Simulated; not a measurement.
# Run, CsAg5TeSeS

Input file of the program:

```yaml
crystal:
  lattice:
    - [4.297003, -0.007453, 0.01221]
    - [-0.007453, 4.334233, -0.024657]
    - [0.031822, -0.064262, 11.321614]
  atoms:
    - { symbol: Cs, position: [0.486392, 0.491506, 0.525195] }
    - { symbol: Te, position: [0.474111, 0.39687, 0.997586] }
    - { symbol: Ag, position: [0.987421, 0.055269, 0.009702] }
    - { symbol: Ag, position: [0.020919, 0.535836, 0.201859] }
    - { symbol: Ag, position: [0.484346, 0.976386, 0.205389] }
    - { symbol: Ag, position: [0.01018, 0.448591, 0.793335] }
    - { symbol: Ag, position: [0.502907, 0.957493, 0.801267] }
    - { symbol: S, position: [0.104124, 0.986698, 0.332767] }
    - { symbol: Se, position: [0.062123, 0.017807, 0.672671] }
kpoints:
  mp_grid: { grid: [4, 4, 2], shift: [0.0, 0.0, 0.5] }
magnetization:
  spin_polarized: true
scf:
  occupations: { method: fermi_dirac, width: 0.0218 }
  lower_state_search: "off"
  max_iter: 200
hamiltonian:
  pseudopotentials: { kind: paw }
  xc: pbe
total_charge: 1
basis:
  ecutwfc: 420
  fft_grid_basis: typed
output:
  forces: true
  stress: true
  eigenvalues: true
  bader: true
  populations: true
  elf: true
  write_potential: true
  volumetric_format: npy
  dos:
    e_range: [-12, 8]
    de: 0.05
    projected: { site_lists: { Ag: [Ag], Cs: [Cs], S: [S], Se: [Se], Te: [Te] } }
checkpoint:
  read: saved_state
```

The run starts from an earlier solution of this cell. The state carries no moments; the state need not be the lowest.

Excerpt of what it printed:

```
Pseudopotentials: kind: paw
Pseudopotential: Cs, paw, valence charge 9, recommended cutoff 420 eV (normal), Cs.paw
Pseudopotential: Te, paw, valence charge 16, recommended cutoff 420 eV (normal), Te.paw
Pseudopotential: Ag, paw, valence charge 19, recommended cutoff 420 eV (normal), Ag.paw
Pseudopotential: S, paw, valence charge 6, recommended cutoff 420 eV (normal), S.paw
Pseudopotential: Se, paw, valence charge 16, recommended cutoff 420 eV (normal), Se.paw
Functional definition: PBE
  exchange = pbe_x(kappa = kappa, mu = beta*pi^2/3)
  correlation = pbe_c(beta = beta)
Crystal: 9 atoms, lattice volume = 210.847 Å³
Basis set: ecut = 420 eV, 4101 PW (Γ), exchange–correlation on 60×60×160 points (8 copies of the dense FFT grid, shifted against one another)
Bands: 85, of which v1, the nominal top of the filled ones, is band 71 counted from 1 (70 counted from 0)
Symmetry: 1 space group operations
Space group: P1 (ITA 1), of the structure as read, at distance tolerance 6.0e-5 Å
k-points: 16 of 32 (time reversal used)
Initial density: read from a saved state, or passed on in memory by an earlier SCF of this step, an earlier step, the calling program or the single point that the run made first
Functional: x = pbe(κ = 0.804, μ = 0.2195), c = pbe(β = 0.0667)
Magnetization: 0.0000 μB (70.5000 up, 70.5000 down)
Absolute magnetization: 0.0000 μB (∫|ρ↑−ρ↓|)
Spin contamination: 0.0000 ħ² per cell (⟨S²⟩ above its minimum at these occupations)
Per-site moments (μB) at R_I (Å): [(0.0, 1.3267), (0.0, 1.0569), (0.0, 1.0569), (0.0, 1.0170), (0.0, 0.8965), (0.0, 0.9536), (0.0, 0.9950), (0.0, 0.8965), (0.0, 0.9536)]
Free energy (F): -56986.3107 eV
Harris-Foulkes:  -56986.3107 eV  (|F-HF|=2.63e-9)
Internal energy: -56986.3046 eV  (E = F + TS)
E sigma→0 (E₀):  -56986.3077 eV
Entropy (-TS):   -0.0061 eV (-0.678 meV/atom)
Fermi energy:    10.6615 eV
--- Per-component energies (eV) ---
  E_band       = -2288.5923
  E_kinetic    = 3178.5361
  E_local      = -26035.2554  (includes V_loc(G=0)·N_el)
  E_nonlocal   = -444.9713
  E_hartree    = 12419.9199
  E_xc         = -1416.0767
  E_vxc        = -1580.0593  (∫ρ·V_xc dr)
  E_paw        = -31752.2801  (= ΣΔE_a)
  E_vpaw       = -2246.6812  (= ΣTr[D̂ρ^β])
  E_aug_tail   = 0.0008  (compensation charges beyond the density's cutoff)
  E_ewald      = -12936.1781
  E_smearing   = -0.0061  (= −TS)
  E_deformation_potential = 16.9022  (in the stress; not in F)
--- Forces (eV/Å), atoms counted from 1 ---
  atom   1  Cs     0.6723     0.1363    -0.9724
  atom   2  Te     1.0045     1.6740     0.0856
  atom   3  Ag    -0.6265    -1.2849     0.2188
  atom   4  Ag    -0.3629    -0.6583     0.1503
  atom   5  Ag     2.6124     0.2912    -1.5783
  atom   6  Ag    -0.3982     2.2320     1.3213
  atom   7  Ag     1.2571    -0.2725     0.8279
  atom   8  S     -2.6075     0.2700     1.1358
  atom   9  Se    -1.5513    -2.3879    -1.1890
--- Stress (GPa, compression-positive) ---
        8.6811       0.6294      -2.0252
        0.6294       6.5155       2.5805
       -2.0252       2.5805       7.2636
  P = ⅓ Tr σ = 7.4867 GPa (74.867 kbar)
--- Löwdin populations: 9 sites ---
  site symbol       q [e]    m [muB]
     0     Cs      8.2201     0.0000
     1     Te     16.3171     0.0000
     2     Ag     18.5251     0.0000
     3     Ag     18.5122     0.0000
     4     Ag     18.4825     0.0000
     5     Ag     18.5085     0.0000
     6     Ag     18.5101     0.0000
     7      S      6.5987     0.0000
     8     Se     16.6015     0.0000
  spilling = 0.0051 (of n_electrons = 141.0000)
--- Bader charges: 9 sites ---
  site symbol  charge [e]  shift [e]    m [muB]
     0     Cs      0.8034     0.0000     0.0000
     1     Te      0.0268     0.0015     0.0000
     2     Ag      0.1368     0.0015     0.0000
     3     Ag      0.2910     0.0014     0.0000
     4     Ag      0.2638     0.0014     0.0000
     5     Ag      0.1998     0.0018     0.0000
     6     Ag      0.1993     0.0017     0.0000
     7      S     -0.5282     0.0028     0.0000
     8     Se     -0.3926     0.0035     0.0000
```

Total energies depend on the potentials used, so only differences within one code and one set of settings carry meaning.

Origin: a cell with a point defect, so it need not be a known compound. Caveats: the input typed no starting moments; the k mesh is coarse if the cell is a metal; atoms or cell far from equilibrium; charged cell with a uniform background.

Cost: the run behind this (9 atoms in its input) needed 65 s on 2 threads (processor not recorded). The program was a development build.
